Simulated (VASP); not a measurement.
LiF, 12 atoms in the cell. The cell holds a slab with vacuum, 12 atoms: a = 2.867 Å, b = 2.867 Å, c = 24.135 Å, α = 90.00°, β = 90.00°, γ = 90.00°. The cell was built by a generator and needn't be a form met in nature.

| Item | Value |
| --- | --- |
| Program | VASP 6.6.1 |
| Task | work function |
| Functional | PBE |
| Potentials or basis | VASP PAW PBE potentials, release 64 (Li_sv, F) |
| Cutoff | 520 eV |
| k mesh | 14 × 14 × 1 |
| Occupations | gaussian, width 0.03 eV |
| Spin | no spin polarisation |
| Dipole correction | yes |
| Further INCAR settings | ALGO = Normal; EDIFF = 1e-06 |

Potentials or basis: VASP PAW PBE potentials, release 64 (Li_sv, F).

Run with:

```bash
$ cat potpaw_PBE.64/Li_sv/POTCAR potpaw_PBE.64/F/POTCAR > POTCAR
$ mpirun -np 8 vasp_std > vasp.out
```

Hardware: 8 MPI ranks on Intel(R) Xeon(R) Platinum 8488C (Sapphire Rapids), with other jobs on the host.

Problem. Estimate the wall time of this run.

Solution. Run time: 77 s on 8 MPI ranks on Intel(R) Xeon(R) Platinum 8488C (Sapphire Rapids), with other jobs on the host, peak memory 0.43 GiB a rank. Counts: scf iterations 23, k points 36.
